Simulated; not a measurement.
Input

```yaml
crystal:
  lattice:
    - [-2.9611225773, 2.8292385737, 1.5125156434]
    - [2.8292385737, -2.9611225773, 1.5125156434]
    - [2.9047256644, 2.9047256644, -1.7540614375]
  atoms:
    - { symbol: Hg, position: [0.9955002506, 0.0044997494, 1.0] }
    - { symbol: Hg, position: [0.7544997494, 0.2455002506, 0.5] }
hamiltonian:
  xc: pbesol
  pseudopotentials:
    kind: paw
    paw:
      Hg: "pseudopotentials/Hg.paw"
basis:
  ecutwfc: 420
  fft_grid_basis: typed
kpoints:
  mp_grid: { grid: [14, 14, 9], shift: [0, 0, 0] }
magnetization:
  spin_polarized: false
scf:
  occupations: { method: fermi_dirac, width: 0.1 }
  lower_state_search: "off"
output:
  stress: true
```

Output

```
Warning: the record states the generating functional pbe (its physics header spells it `PBE`), which answers neither for hamiltonian.xc's functional nor for the pbesol family's — results may be inconsistent (PPs are generated against a specific XC)
Engine: dft, x86_64-unknown-linux-gnu
Pseudopotentials: kind: paw
Pseudopotential: Hg, paw, valence charge 20, recommended cutoff 420 eV (normal) 
Functional definition: PBEsol
  exchange = pbesol_x
  correlation = pbesol_c
Crystal: 2 atoms, lattice volume = 49.540 Å³
Basis set: ecut = 420 eV, 981 PW (Γ)
Bands: 24, of which v1, the nominal top of the filled ones, is band 20 counted from 1 (19 counted from 0)
Symmetry: 4 space group operations
Space group: C2/c (ITA 15), of the structure as read, at distance tolerance 3.7e-5 Å
k-points: 477 of 1764
Non-local potential: Hg, projectors of the file, l = 0: 3, l = 1: 2, l = 2: 2, l = 3: 1
PAW form: soft (Blöchl's): semilocal exchange-correlation on the pseudo side does not see the compensation charge
PAW frozen core: Hg, regenerated for the run's functional, and the local potential with it (the file was generated under x = pbe(κ = 0.804, μ = 0.2195149727645171), c = pbe(β = 0.06672455060314922))
PAW one-centre angular grid: Hg, 590 points (default); XC on 64 Gauss nodes
Initial density: superposition of atomic densities (neutral atoms: chi_scale 0, normalization atom), corrected by the library's trained network
Initial wavefunctions: pseudopotential atomic-orbital guess
Functional: x = pbesol(κ = 0.804, μ = 0.12345679012345678), c = pbesol(β = 0.046)
SCF iter   1: F=—  HF=-27336.028220 eV  |F-HF|=—  |Δ(HF+E_count)|=         —  Δρ=3.14e-3  dr2=5.23e-3  ethr=1.77e-3  ⟨swp⟩=5.7  Hψ=44459  notcnv=0
SCF iter   2: F=—  HF=-27336.028177 eV  |F-HF|=—  |Δ(HF+E_count)|=   4.34e-5  Δρ=1.40e-3  dr2=1.05e-3  ethr=1.31e-5  ⟨swp⟩=2.1  Hψ=19871  notcnv=0
SCF iter   3: F=—  HF=-27336.027868 eV  |F-HF|=—  |Δ(HF+E_count)|=   3.09e-4  Δρ=3.56e-4  dr2=4.52e-5  ethr=2.63e-6  ⟨swp⟩=2.0  Hψ=16105  notcnv=0
SCF iter   4: F=—  HF=-27336.027873 eV  |F-HF|=—  |Δ(HF+E_count)|=   4.62e-6  Δρ=7.09e-5  dr2=1.82e-6  ethr=1.13e-7  ⟨swp⟩=2.3  Hψ=17978  notcnv=0
SCF iter   5: F=—  HF=-27336.027873 eV  |F-HF|=—  |Δ(HF+E_count)|=   1.47e-7  Δρ=1.92e-5  dr2=2.40e-7  ethr=4.56e-9  ⟨swp⟩=2.0  Hψ=17375  notcnv=0
SCF iter   6: F=-27336.027873 eV  HF=-27336.027873 eV  |F-HF|=1.86e-9  |Δ(HF+E_count)|=  4.87e-10  Δρ=4.37e-6  dr2=9.26e-9  ethr=2.50e-10  ⟨swp⟩=4.0  Hψ=38285  notcnv=0
SCF 1 converged in 6 iterations: F = -27336.027873 eV  dr2 = 9.26e-9
SCF converged after 6 iterations
Free energy (F): -27336.027873 eV
Harris-Foulkes:  -27336.027873 eV  (|F-HF|=1.86e-9)
Internal energy: -27336.008813 eV  (E = F + TS)
E sigma→0 (E₀):  -27336.018343 eV
Entropy (-TS):   -0.019060 eV (-9.530 meV/atom)
Fermi energy:    13.811568 eV
--- Per-component energies (eV) ---
  E_band       = -817.569272
  E_kinetic    = 1208.861515
  E_local      = -5256.446243  (includes V_loc(G=0)·N_el)
  E_nonlocal   = 151.939341
  E_hartree    = 2245.594510
  E_xc         = -438.220667
  E_vxc        = -523.789015  (∫ρ·V_xc dr)
  E_paw        = -19601.843287  (= ΣΔE_a)
  E_vpaw       = -889.322498  (= ΣTr[D̂ρ^β])
  E_aug_tail   = 0.001782  (compensation charges beyond the density's cutoff)
  E_ewald      = -5646.553068
  E_core_change = 0.657303  (= ΣΔE_core)
  E_smearing   = -0.019060  (= −TS)
  E_closure    = -0.000000  (closes the sum)
  Σ components = -27336.027873   (vs F -27336.027873, Δ=0.00e0)
--- Stress (GPa, compression-positive) ---
        0.004730      -0.085883      -0.078022
       -0.085883       0.004730      -0.078022
       -0.078022      -0.078022      -0.119990
  P = ⅓ Tr σ = -0.0368 GPa (-0.368 kbar)
```

Timing: the PBEsol equation of state behind this (2 atoms in its input) took 9 s (wall time) on 2 threads (processor not recorded). The program was a development build.
